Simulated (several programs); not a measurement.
## TlBiS2 (ordering on rocksalt) from semi-empirical methods to plane-wave DFT

An ordered 4-atom cell of TlBiS2 on the rocksalt lattice (R-3m), relaxed with r2SCAN in the unnamed code, was computed with several methods. It is trigonal, R-3m (No. 166); conventional cell a = 4.123 Å, c = 22.255 Å, 27.30 Å³ an atom. Tl is surrounded by 6 S at 3.20 Å; Bi is surrounded by 6 S at 2.85 Å; S is surrounded by 3 Bi at 2.85 Å and 3 Tl at 3.20 Å. The structure was generated, not taken from experiment, and needn't be the ground state; spin polarisation is off.

```cif
data_structure
_symmetry_space_group_name_H-M 'R-3m:H'
_symmetry_Int_Tables_number 166
_cell_length_a 4.1230
_cell_length_b 4.1230
_cell_length_c 22.2548
_cell_angle_alpha 90.000
_cell_angle_beta 90.000
_cell_angle_gamma 120.000
_cell_volume 327.62
loop_
_atom_site_label
_atom_site_type_symbol
_atom_site_symmetry_multiplicity
_atom_site_Wyckoff_symbol
_atom_site_fract_x
_atom_site_fract_y
_atom_site_fract_z
_atom_site_occupancy
Tl1 Tl 3 a 0.00000 0.00000 0.00000 1
Bi1 Bi 3 b 0.33333 0.66667 0.16667 1
S1 S 6 c 0.00000 0.00000 0.23694 1
```

Gaps and times are for a single point on this cell; volume and bulk modulus come from each method's own relaxation or energy curve at fixed shape, which is too stiff where a cell has free coordinates or axes. Times are rough, from shared hosts (AMD EPYC 7B13; Arm Neoverse V1), and each method has its own mesh and cell size. A double dagger marks a value from a curve with shape and coordinates held. A star marks a curve whose lowest point is an end point. PM6 (MOPAC), PM7 (MOPAC), GFN1-xTB (tblite), GFN2-xTB (tblite) treat a cluster of cells at its zone centre, which samples few k points: where these miss a band edge, the gap comes out too large for that reason alone. Gaps from k meshes are read at a limited set of points (mesh, symmetry points, PBE's band edges), so each method's own least gap may be somewhat smaller. xTB and the PM methods were fitted mostly to molecules, and can miss a solid's gap by electronvolts. Minimal bases can be far off for gaps. Times of the plane-wave ladder aren't listed, since it ran on unlike processors and cards. Curves at held shape can't give the bulk modulus of a layered or molecular crystal, so none is listed. GLLB-SC's gap includes the derivative discontinuity. G0W0 is at finite bands, cutoff and mesh. d marks a direct gap, i an indirect one (no mark: not told apart), a dash a value that wasn't computed or didn't pass its checks.

```csv
method,kind,gap (eV),own volume (Å³/atom),bulk modulus (GPa),atoms computed,processor time
light PBE (260 eV and a coarse mesh),light plane-wave,0.52 d,–,–,4,1.7 s
PBE,semilocal,0.47 d,27.87,–,4,–
PBE/single zeta (GPAW),small basis,0.35 d,–,–,4,–
GFN1-xTB (tblite),tight binding,0.26,–,–,cluster,–
GFN2-xTB (tblite),tight binding,1.09,–,–,cluster,–
r2SCAN,semilocal,0.71 d,27.30,–,4,–
PBE/SZV (CP2K),small basis,0.15 d,27.28‡,–,4,–
PM6 (MOPAC),semi-empirical,2.47,–,–,cluster,–
PM7 (MOPAC),semi-empirical,3.43,24.81*‡,–,cluster,–
PBE/DZVP (CP2K),small basis,0.42 d,28.16‡,–,4,–
GLLB-SC (GPAW),model potential,1.26,–,–,4,–
G0W0@PBE (140 eV screening cutoff),many-body,0.77,–,–,4,–
```

Against r2SCAN (0.71 eV) and with closed or daggered gaps left aside, the nearest gap at the points sampled is that of G0W0@PBE (140 eV screening cutoff) (+0.06 eV) and the farthest that of PM7 (MOPAC) (+2.72 eV). r2SCAN is only a yardstick of convenience: semilocal gaps usually lie below measured ones, which GLLB-SC and hybrids aim to mend.

Volumes against r2SCAN's: PBE +2.1 %.

Spin-orbit coupling is left out, which matters wherever the heavy atoms make up the band edges.
